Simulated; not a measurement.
Theory: DFT PBE, scalar-relativistic, plane waves, PAW. All cells share a 420 eV cutoff and Γ-centred k meshes spaced at most about 0.3 Å⁻¹ (about 0.25 or finer for metals, 2π included). Spin is collinear.

Each guess is relaxed in cell and atoms at zero pressure, on a coarse mesh first where it starts far from rest and then on a converged one. The steps can't lower the symmetry of the start, but it can rise. Energies are static (0 K, no zero-point motion).

Two unrelaxed guesses for Sc2TaF3:

Guess 1.

Space group P-6m2 (No. 187). a = 4.125 Å, b = 4.125 Å, c = 6.681 Å, α = 90.00°, β = 90.00°, γ = 120.00°
| atom | site | symmetry | x | y | z |
| --- | --- | --- | --- | --- | --- |
| Sc | 1d | -6m2 | 0.3333 | 0.6667 | 0.5000 |
| Sc | 1b | -6m2 | 0.0000 | 0.0000 | 0.5000 |
| Ta | 1a | -6m2 | 0.0000 | 0.0000 | 0.0000 |
| F | 3k | mm2 | 0.7810 | 0.2190 | 0.5000 |

Guess 2.

Space group P4/mmm (No. 123). a = 4.545 Å, b = 4.545 Å, c = 5.153 Å, α = 90.00°, β = 90.00°, γ = 90.00°
```json
{"atom": "Sc", "site": "1c", "symmetry": "4/mmm", "x": "0.5000", "y": "0.5000", "z": "0.0000"}
{"atom": "Sc", "site": "1b", "symmetry": "4/mmm", "x": "0.0000", "y": "0.0000", "z": "0.5000"}
{"atom": "Ta", "site": "1d", "symmetry": "4/mmm", "x": "0.5000", "y": "0.5000", "z": "0.5000"}
{"atom": "F", "site": "2f", "symmetry": "mmm.", "x": "0.5000", "y": "0.0000", "z": "0.0000"}
{"atom": "F", "site": "1a", "symmetry": "4/mmm", "x": "0.0000", "y": "0.0000", "z": "0.0000"}
```

Question: Which guess leads to the lower structure, and by how much?

Answer: Guess 2 ends lower, by 242 meV/atom. Guess 1: P-6m2 at 16.4 Å³/atom → P-6m2 at 27.4 Å³/atom; Guess 2: P4/mmm at 17.7 Å³/atom → P4/mmm at 16.9 Å³/atom. Counting F atoms around Sc and Ta (those within 1.25 times the shortest such distance or 1.15 times the sum of covalent radii; a plus sign parts nearer from farther groups; the shortest distance is added where it is long for a bond; a slash parts the counts of unlike sites), the end of guess 1 has Sc 3/6 from 2.9 Å, Ta 6 from 3.4 Å and the end of guess 2 has Sc 2/4, Ta 8+8 from 3.4 Å. End of guess 1. Conventional cell: a = 5.758 Å, c = 5.726 Å. Sc on its first site has 3 F at 1.89 Å, 2 Ta at 2.86 Å and 3 Sc at 3.32 Å; Ta has 2 Sc at 2.86 Å and 6 F at 3.43 Å; F is surrounded by 1 Sc at 1.89 Å, 2 F at 2.48 Å, 2 Sc at 2.89 Å, 2 F at 3.28 Å and 2 Ta at 3.43 Å; 1 more site not described. End of guess 2. Conventional cell: a = 4.411 Å, c = 5.209 Å. Sc on its first site has 2 F at 2.60 Å and 4 Ta at 3.12 Å; Ta has 2 Sc at 2.60 Å and 4 Sc at 3.12 Å; F on a site of symmetry mmm is surrounded by 2 F at 2.21 Å and 2 Sc at 2.21 Å; 2 more sites not described.

Ends held by symmetry can be saddle points. Neither end is the lowest form computed: that has space group Cmmm (No. 65) and lies 0.79 eV/atom below the better end. These runs have no spin–orbit coupling, which can matter for Ta. The magnetic state reached may not be the lowest. Some structure types and database cells were kept out of the candidates from the start, so a known form may be missing.
